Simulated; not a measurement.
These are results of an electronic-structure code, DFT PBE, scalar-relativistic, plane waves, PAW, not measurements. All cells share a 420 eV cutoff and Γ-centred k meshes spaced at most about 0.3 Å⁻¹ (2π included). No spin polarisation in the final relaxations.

Temperature and zero-point effects are left out. All come from trial cells, and lower structures may exist.

Problem. Which of these relaxed structures of BeCl2 is the lowest in energy?
A.

```
Be Cl
1.0
    -6.13221    6.13221    6.13221
     6.13221   -6.13221    6.13221
     6.13221    6.13221   -6.13221
Be Cl
8 16
Direct
  0.30452 0.30452 0.30452
  0.00000 0.00000 0.69548
  0.00000 0.69548 0.00000
  0.69548 0.00000 0.00000
  0.69548 0.69548 0.69548
  0.00000 0.00000 0.30452
  0.00000 0.30452 0.00000
  0.30452 0.00000 0.00000
  0.50000 0.50000 0.50000
  0.19761 0.19761 0.39523
  0.19761 0.39523 0.19761
  0.39523 0.19761 0.19761
  0.80239 0.80239 0.60477
  0.00000 0.00000 0.50000
  0.00000 0.19761 0.80239
  0.19761 0.00000 0.80239
  0.80239 0.60477 0.80239
  0.00000 0.80239 0.19761
  0.00000 0.50000 0.00000
  0.19761 0.80239 0.00000
  0.60477 0.80239 0.80239
  0.80239 0.00000 0.19761
  0.80239 0.19761 0.00000
  0.50000 0.00000 0.00000
```

B.

```
Be Cl
1.0
     5.73516   -7.78471    0.00000
     5.73516    7.78471    0.00000
    -4.85120    0.00000    8.36253
Be Cl
8 16
Direct
  0.98144 0.68170 0.51631
  0.01616 0.98126 0.18161
  0.68163 0.01617 0.48120
  0.30658 0.30664 0.80669
  0.98383 0.31837 0.51880
  0.01874 0.98384 0.81839
  0.31830 0.01856 0.48369
  0.69336 0.69342 0.19331
  0.04731 0.49966 0.45222
  0.00035 0.75455 0.74586
  0.12991 0.87009 0.50000
  0.74980 0.60778 0.36159
  0.99982 0.12922 0.37066
  0.95235 0.04765 0.00000
  0.24545 0.99965 0.25414
  0.86124 0.74969 0.10721
  0.75438 0.24562 0.50000
  0.87078 0.00018 0.62934
  0.50034 0.95269 0.54778
  0.60683 0.86095 0.24924
  0.13905 0.39317 0.75076
  0.25031 0.13876 0.89279
  0.39222 0.25020 0.63841
  0.50098 0.49902 0.00000
```

Solution. B. It has space group C2 (No. 5); the next, A, with space group Im-3m (No. 229), lies 44 meV/atom higher. Counting Cl atoms around Be (those within 1.25 times the shortest such distance or 1.15 times the sum of covalent radii), the lowest and the next both have Be 4.

Cells relaxed within their symmetry can be saddle points. The C2 cell of BeCl2 came from shaking the Im-3m one. The part of the Crystallography Open Database at hand lists BeCl2 in space groups No. 72, 142, 154; no cell shown has one of them. Some candidate types were left out of the draw beforehand, so a known form may be missing.

Run times: of two of the runs behind this (PBE cell relaxation; inputs of 24 atoms), the shorter needed 5.9 min of wall time and the longer 21 min, on one thread of Arm Neoverse V1. Launch command: `dft run input.yaml --threads 1 --pin off --max-ram 2560MiB --backend cpu --events-out ev --progress --plain --runs-dir out`. The hosts were shared with other jobs. The program was a development build.
